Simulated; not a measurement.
What DFT gives for CaInSb

```yaml
crystal:
  lattice:
    - [8.05504, -0.01258, 0.00575]
    - [-0.00749, 4.81933, 0.00494]
    - [0.00626, 0.00903, 8.71664]
  atoms:
    - { symbol: Ca, position: [0.02401, 0.28557, 0.68564] }
    - { symbol: Ca, position: [0.46840, 0.73428, 0.23315] }
    - { symbol: Ca, position: [0.52420, 0.26491, 0.77521] }
    - { symbol: Ca, position: [0.95478, 0.70075, 0.29275] }
    - { symbol: Sb, position: [0.24949, 0.26225, 0.39101] }
    - { symbol: Sb, position: [0.21691, 0.76561, 0.90136] }
    - { symbol: Sb, position: [0.78594, 0.23316, 0.11325] }
    - { symbol: Sb, position: [0.72285, 0.74658, 0.60012] }
    - { symbol: In, position: [0.13355, 0.24829, 0.06906] }
    - { symbol: In, position: [0.35247, 0.70514, 0.58683] }
    - { symbol: In, position: [0.63620, 0.29513, 0.44454] }
    - { symbol: In, position: [0.84786, 0.83698, 0.98739] }
```

Level: r2SCAN, no spin polarisation; 500 eV; 3×4×2 Γ-centred mesh; methfessel-paxton occupations (width 0.0877 eV); the program, fixed geometry.

Question: What do density and ELF say about some of the short contacts?

Answer: Sb–In at 2.26 Å: least valence density 0.73 e/Å³ and ELF 0.36 there. Ca–In at 2.87 Å: least valence density 0.19 e/Å³ and ELF 0.13 there. Ca–Sb at 3.06 Å: least valence density 0.16 e/Å³ and ELF 0.10 there. Both are smooth PAW fields, read partly inside the augmentation spheres.

Question: What happens at the Fermi level?

Answer: It is a metal, with about 6.7 states/eV a cell as the mean within 0.25 eV of the Fermi level.

Question: Where is the largest force?

Answer: The largest is on In12: 9.06 eV/Å, components (0.85, -6.86, -5.85). It makes 167° with the line to a nearest neighbour, Sb7 at 2.26 Å, pointing away from it.

Question: Is it stable against the elements?

Answer: -0.18 eV an atom against the elements' usual phases (free molecules for gases, crystals otherwise, with no correction for O₂ or N₂), so it is bound against them; other compounds may still compete. Relaxing would lower it.

Question: Is the cell too large or too small?

Answer: The pressure is 8.2 GPa (compression positive), so with the atoms held at these fractions the cell would first expand; the forces are large, so a full relaxation may end otherwise. The principal stresses 4.3, 6.0, 14.4 GPa differ, so its shape would change too.

Origin: a known structure type with other elements, at an estimated volume, so it need not be a known compound. Caveats: the k mesh is coarse if the cell is a metal; atoms or cell far from equilibrium.

Timing: the run behind this (12 atoms in its input) took 1.8 min of wall time on one thread (processor not recorded). The program was a development build.
